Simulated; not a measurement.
KCl in the NiAs structure, relaxed with r2SCAN in a plane-wave code: space group P6_3/mmc (No. 194), hexagonal; a = 4.340 Å, c = 7.636 Å in the conventional setting, 31.14 Å³ an atom. K is surrounded by 6 Cl at 3.15 Å; Cl is surrounded by 6 K at 3.15 Å. The primitive cell holds 4 atoms in 124.56 Å³. Simulation only: spin-unpolarised, and no claim that this is the phase found in nature.

Computed values: PBE gives a gap of 5.13 eV and PBE0 (25 % exact exchange) 7.17 eV; one over PBE's mean ε∞ is 0.430. HSE06 (6×6×2) gives a least gap of 6.44 eV, direct. PBEsol's static dielectric constant, on its own cell and averaged over directions, is 5.4.

Task: Taking the gap as linear in the share of unscreened exchange, estimate the gap of the hybrid whose share is 1/ε∞.

Result: The slope is (7.17 − 5.13)/0.25 = 8.16 eV per unit share, so E_g ≈ 5.13 + 8.16 × 0.430 = 8.64 eV. The run with that share gives 8.68 eV (6×6×2 mesh), +0.04 eV from the straight line.

Task: At what wavelength does absorption set in by HSE06, excitons left aside?

Result: λ = 1239.84 eV nm/E: 193 nm for the least gap. That lies in the ultraviolet, so by this gap the crystal is transparent to visible light.

Task: As a gate dielectric 2.5 nm thick, what equivalent oxide thickness and capacitance would it have, with 3.9 for amorphous SiO₂?

Result: EOT = t × 3.9/κ = 2.5 × 3.9/5.4 = 1.81 nm; C/A = ε₀κ/t = 8.854 × 5.4/2.5 = 19.1 fF/µm². This takes the ideal crystal's mean κ, without interface layers.

The meshes of the hybrids are coarse, so their gaps aren't converged to the digits shown.

Run times: 10 timed runs behind this took 15 s to 4.7 min of wall time each (median 53 s), on 2 threads of Intel Xeon at 2.5 GHz (Skylake/Cascade Lake). Of these: PBE band structure (4 atoms), 19 s; PBEsol relaxation (4 atoms), 23 s; PBE relaxation (4 atoms), 34 s; PBEsol phonon run, 1.9 min; PBE0 single point (4 atoms), 4.5 min; HSE06 single point (4 atoms), 4.7 min. This isn't a like-for-like benchmark. The hosts were shared, so the times are rough. The program was a development build.
